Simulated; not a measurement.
A run on MoWSe4 on the sites of the 2H bulk structure (relaxed group P-6m2) left the output below. Cell and atoms come from a relaxation with r2SCAN+rVV10.

The cell given to it:
```xyz
6
Lattice="3.3025 0.0000 0.0000 -1.6512 2.8600 0.0000 0.0000 0.0000 13.1219" Properties=species:S:1:pos:R:3 pbc="T T T"
W     1.6512    0.9533    0.0000
Mo    0.0000    1.9067    6.5610
Se    0.0000    1.9067    1.6646
Se    1.6512    0.9533    8.2193
Se    0.0000    1.9067   11.4573
Se    1.6512    0.9533    4.9026
```

The log, with set-up remarks and timings taken out:
```
scf.n_extra_bands = 5 over 46 filled bands (N_el = 92.0): the run solves 51 bands
Crystal: 6 atoms, lattice volume = 123.938 Å³
Basis set: ecut = 420 eV, 2467 PW (Γ)
Symmetry: 12 space group operations
Space group: P-6m2 (ITA 187)
k-points: 14 of 72 (time reversal used)
[warm-up without exact exchange]
SCF 1 stopped early in 7 iterations: F = -37220.815276 eV  dr2 = 3.26e-6
[exact exchange on]
SCF 2 stopped early in 10 iterations: F = -37226.598116 eV  dr2 = 3.97e-6
hybrid outer 1: dexx = +3.772e-2 eV, tail = 2.68e-4 eV
SCF 3 converged in 8 iterations: F = -37226.598812 eV  dr2 = 6.28e-10
hybrid outer 2: dexx = +5.101e-6 eV, tail = 1.43e-7 eV, Δε = 2.32e-3 eV, ΔF = 1.62e-2 eV/Å
SCF 4 converged in 2 iterations: F = -37226.598813 eV  dr2 = 1.93e-9
hybrid outer 3: dexx = +3.240e-9 eV, tail = 4.30e-9 eV, Δε = 1.18e-4 eV, ΔF = 1.43e-4 eV/Å
NSCF: frozen V_eff on 7 k-points
Free energy (F): -37226.598813 eV
Fermi energy:    11.633805 eV
--- Forces (eV/Å), atoms counted from 1 ---
  atom   1  W       0.00000      0.00000      0.00000
  atom   2  Mo      0.00000      0.00000      0.00000
  atom   3  Se      0.00000      0.00000    -0.22731
  atom   4  Se      0.00000      0.00000    -0.34025
  atom   5  Se      0.00000      0.00000      0.22731
  atom   6  Se      0.00000      0.00000      0.34025
--- Stress (GPa, compression-positive) ---
       -1.788752       0.000000       0.000000
        0.000000      -1.788752       0.000000
        0.000000       0.000000      -0.611480
  P = ⅓ Tr σ = -1.3963 GPa (-13.963 kbar)
--- Band table (eV; the first three rows and the last of 14) ---
  k-point 0: bands = […, 9.8229, 9.9435, 9.9435, 10.3868, 10.4506, 11.6338, 15.4046, 15.4046, 15.6463, 15.6463, …]
  k-point 1: bands = […, 9.8280, 9.8280, 9.9386, 9.9386, 11.2729, 11.4667, 15.3988, 15.3988, 15.6328, 15.6328, …]
  k-point 2: bands = […, 9.1973, 9.2796, 9.6149, 10.4326, 10.4776, 10.9287, 14.4895, 14.9037, 15.0774, 15.1906, …]
  k-point 13: bands = […, 7.7899, 7.9126, 8.6134, 8.6161, 11.1590, 11.3755, 13.7639, 14.0886, 15.0916, 15.5293, …]
```

bands.tsv, columns around the gap (it counts bands from 0):
```tsv
# k_distance	band_41	band_42	band_43	band_44	band_45	band_46	band_47	band_48	band_49
# fermi_ev = 11.633805
# [0, 0, 0] at k_distance = 0.000000
# [0.5, 0, 0] at k_distance = 1.098453
# [0.3333333333, 0.3333333333, 0] at k_distance = 1.732645
# [0, 0, 0.5] at k_distance = 3.023428
# [0.5, 0, 0.5] at k_distance = 4.121881
# [0.3333333333, 0.3333333333, 0.5] at k_distance = 4.756073
# [0.182292, 0.182292, 0] at k_distance = 5.378681
# levels_relative_to = fermi_ev
0.000	-1.690	-1.690	-1.247	-1.183	0.000	3.771	3.771	4.013	4.013
1.098	-2.658	-1.527	-1.506	-1.351	-1.260	2.711	3.167	3.489	3.937
1.733	-4.073	-2.872	-2.850	-0.510	-0.202	2.127	2.455	3.128	3.996
3.023	-1.806	-1.695	-1.695	-0.361	-0.167	3.765	3.765	3.999	3.999
4.122	-2.767	-1.482	-1.437	-1.370	-1.328	2.710	3.222	3.485	3.913
4.756	-3.721	-3.020	-3.018	-0.475	-0.258	2.130	2.455	3.458	3.896
5.379	-2.695	-1.946	-1.773	-1.357	-1.197	2.073	2.961	3.176	3.197
```
In order the rows are Γ, M, K, A, L, H, K–Γ (0.45).

Q: Which of these blocks stood in the input: relax, gw, phonons, dielectric, magnetization (spin_orbit)?

A: None of them. A single point prints forces and stress when the output block asks for them.

Q: Which k mesh was typed?

A: 6×6×2, Γ-centred.

Q: How were the bands filled?

A: Fixed occupations.

Q: Which functional?

A: PBE0. The exchange loop shows exact exchange. Close relatives of this functional can't be ruled out from these lines alone.

Command: `dft run input.yaml --threads 4 --pin off --max-ram 6451MiB --backend cpu --events-out ev --progress --plain --runs-dir out`. Wall time 5.4 min on 4 threads of Intel(R) Xeon(R) Processor @ 2.50GHz (Skylake/Cascade Lake) (shared host); peak host memory 3 GiB.

(Calculated; spin-unpolarised; the phase may be known or hypothetical.)

No spin-orbit coupling is included; it can move band edges with weight on the heavy atoms by tenths of an eV.

The program warns that its thresholds are loose for a hybrid's stress.

The meshes of the hybrids are coarse, so their gaps aren't converged to the digits shown.
